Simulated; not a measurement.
Theory: DFT PBE, scalar-relativistic, plane waves, PAW. Several structures of Sn2TeAs2 were relaxed, and the powder pattern of one of them was computed from 10° to 70° in 2θ (λ = 1.5406 Å; lines under 1 % are left out).

Cu Kα1 powder pattern (kinematic, no thermal factors).
2θ (°) (relative intensity): 10.19 (12), 20.47 (11), 21.73 (52), 24.06 (50), 30.03 (50), 30.72 (34), 30.92 (79), 31.13 (100), 32.45 (54), 32.84 (2), 37.20 (52), 37.55 (5), 38.11 (19), 44.14 (16), 44.30 (24), 44.45 (57), 45.58 (42), 47.44 (35), 49.27 (46), 49.59 (1), 50.14 (5), 50.77 (4), 51.31 (6), 52.62 (6), 54.19 (21), 54.71 (9), 55.00 (16), 57.71 (19), 59.59 (2), 60.08 (5), 62.29 (9), 62.41 (7), 63.98 (10), 64.43 (4), 64.92 (12), 64.98 (2), 66.69 (4), 67.15 (12), 67.94 (3), 68.86 (2), 69.85 (2)

Question: Which structure gives it?
A.

```cif
data_structure
_symmetry_space_group_name_H-M 'P3m1'
_symmetry_Int_Tables_number 156
_cell_length_a 4.0913
_cell_length_b 4.0913
_cell_length_c 9.1753
_cell_angle_alpha 90.000
_cell_angle_beta 90.000
_cell_angle_gamma 120.000
_cell_volume 133.01
loop_
_atom_site_label
_atom_site_type_symbol
_atom_site_symmetry_multiplicity
_atom_site_Wyckoff_symbol
_atom_site_fract_x
_atom_site_fract_y
_atom_site_fract_z
_atom_site_occupancy
Sn1 Sn 1 a 0.00000 0.00000 0.20014 1
Sn2 Sn 1 b 0.33333 0.66667 0.82282 1
Te1 Te 1 a 0.00000 0.00000 0.61867 1
As1 As 1 b 0.33333 0.66667 0.35740 1
As2 As 1 c 0.66667 0.33333 0.00098 1
```

B.

```cif
data_structure
_symmetry_space_group_name_H-M 'P6/mmm'
_symmetry_Int_Tables_number 191
_cell_length_a 5.3692
_cell_length_b 5.3692
_cell_length_c 5.7978
_cell_angle_alpha 90.000
_cell_angle_beta 90.000
_cell_angle_gamma 120.000
_cell_volume 144.75
loop_
_atom_site_label
_atom_site_type_symbol
_atom_site_symmetry_multiplicity
_atom_site_Wyckoff_symbol
_atom_site_fract_x
_atom_site_fract_y
_atom_site_fract_z
_atom_site_occupancy
Sn1 Sn 2 c 0.33333 0.66667 0.00000 1
Te1 Te 1 a 0.00000 0.00000 0.00000 1
As1 As 2 d 0.33333 0.66667 0.50000 1
```

C.

```cif
data_structure
_symmetry_space_group_name_H-M 'Amm2'
_symmetry_Int_Tables_number 38
_cell_length_a 8.6700
_cell_length_b 5.7411
_cell_length_c 5.8164
_cell_angle_alpha 90.000
_cell_angle_beta 90.000
_cell_angle_gamma 90.000
_cell_volume 289.51
loop_
_atom_site_label
_atom_site_type_symbol
_atom_site_symmetry_multiplicity
_atom_site_Wyckoff_symbol
_atom_site_fract_x
_atom_site_fract_y
_atom_site_fract_z
_atom_site_occupancy
Sn1 Sn 4 c 0.19996 0.50000 0.74673 1
Te1 Te 2 b 0.50000 0.50000 0.54040 1
As1 As 4 c 0.14153 0.50000 0.24840 1
```

Answer: C. Its strongest line, at 2θ = 31.13°, has d = λ/(2 sin θ) = 2.871 Å and is the (0 2 0) reflection of the conventional Amm2 cell with a = 8.670 Å, b = 5.741 Å, c = 5.816 Å. The others have their strongest lines at 31.9° (A); 33.3° (B).

The cells needn't be stable.
